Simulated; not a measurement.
Here is a calculation.

File input.yaml:

```yaml
crystal:
  lattice:
    - [3.05410226, 0.0, 0.0]
    - [0.0, 3.1121116, 0.0]
    - [0.0, 0.0, 4.87711312]
  atoms:
    - { symbol: Mg, position: [0.0, 0.0, 0.0] }
    - { symbol: Se, position: [0.0, 0.5, 0.5] }
hamiltonian:
  xc: pbe
  pseudopotentials: { kind: paw }
kpoints:
  mp_grid: { grid: [9, 9, 6] }
scf:
  occupations: { method: gaussian, width: 0.012 }
output:
  forces: true
  stress: true
  eigenvalues: true
```

Potentials or basis: built-in PAW.

The run is started by

```sh
$ dft run input.yaml --threads 2 --pin off --max-ram 5632MiB --backend cpu --events-out ev --progress --plain --runs-dir out
```

(1) Predict the band gap on the k mesh.

(2) Predict the pressure.

## Answers

(1) none (metal or under the smearing width).

(2) -0.2 GPa.

The PBE single point behind this (2 atoms in its input) took 2.3 s of wall time on 2 threads of Arm Neoverse V1, with a peak memory of 0.35 GiB. The host was shared with other jobs. The program was a development build.
